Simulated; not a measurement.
KHBrO: reading a single point

```
CELL_PARAMETERS angstrom
7.25516 -0.09975 -0.01328
-0.05517 4.16070 -0.02047
-0.01801 -0.05017 10.02889
ATOMIC_POSITIONS crystal
H 0.29043 0.25203 0.37995
H 0.19569 0.76070 0.88846
H 0.79001 0.24863 0.11713
H 0.69877 0.76594 0.61345
O 0.37970 0.23537 0.45974
O 0.12352 0.74752 0.95940
O 0.87069 0.21885 0.03204
O 0.61245 0.74940 0.53624
K 0.19167 0.22540 0.09455
K 0.30317 0.76010 0.58557
K 0.68726 0.25442 0.41342
K 0.81897 0.77726 0.91517
Br 0.05051 0.77174 0.31725
Br 0.42512 0.23422 0.81870
Br 0.55693 0.74459 0.17234
Br 0.94909 0.26013 0.67689
```

The numbers come from plane-wave PAW DFT: r2SCAN, no spin polarisation, 500 eV, 3×4×2 (shifted by 0, 0, 0.5 steps) k points, fermi-dirac occupations (width 0.0625 eV). Nothing was relaxed.

**Question.** How is the charge shared?

**Answer.** Bader charges in e: K +0.83, H +0.52 to +0.57, Br -0.45 to -0.39, O -0.99 to -0.91. In the mean K gives up most and O takes most.

**Question.** Is the cell too large or too small?

**Answer.** The pressure is 4.7 GPa (compression positive), so with the atoms held at these fractions the cell would first expand; the forces are large, so a full relaxation may end otherwise. The principal stresses 2.5, 5.1, 6.6 GPa differ, so its shape would change too.

**Question.** Where is the largest force?

**Answer.** The largest is on H2: 5.36 eV/Å, components (3.24, 0.12, -4.27). It makes 178° with the line to a nearest neighbour, O6 at 0.89 Å, pointing away from it.

**Question.** Is it stable against the elements?

**Answer.** -0.76 eV an atom against the elements' usual phases (free molecules for gases, crystals otherwise, with no correction for O₂ or N₂), so it is bound against them; other compounds may still compete. Relaxing would lower it.

**Question.** What happens at the Fermi level?

**Answer.** It is a metal on this mesh, though the bands barely overlap, with about 23 states/eV a cell as the mean within 0.25 eV of the Fermi level, mostly Br p (50 %) and O p (48 %).

Origin: a cell with some sites substituted, so it need not be a known compound. Caveats: many states at the Fermi level without spin polarisation, so a magnetic state may lie lower; the Fermi level lies in a narrow band between gaps, which spin or distortion may split; the k mesh is coarse if the cell is a metal; atoms or cell far from equilibrium.

The run behind this (16 atoms in its input) took 3.3 min on 2 threads (processor not recorded). The program was a development build.
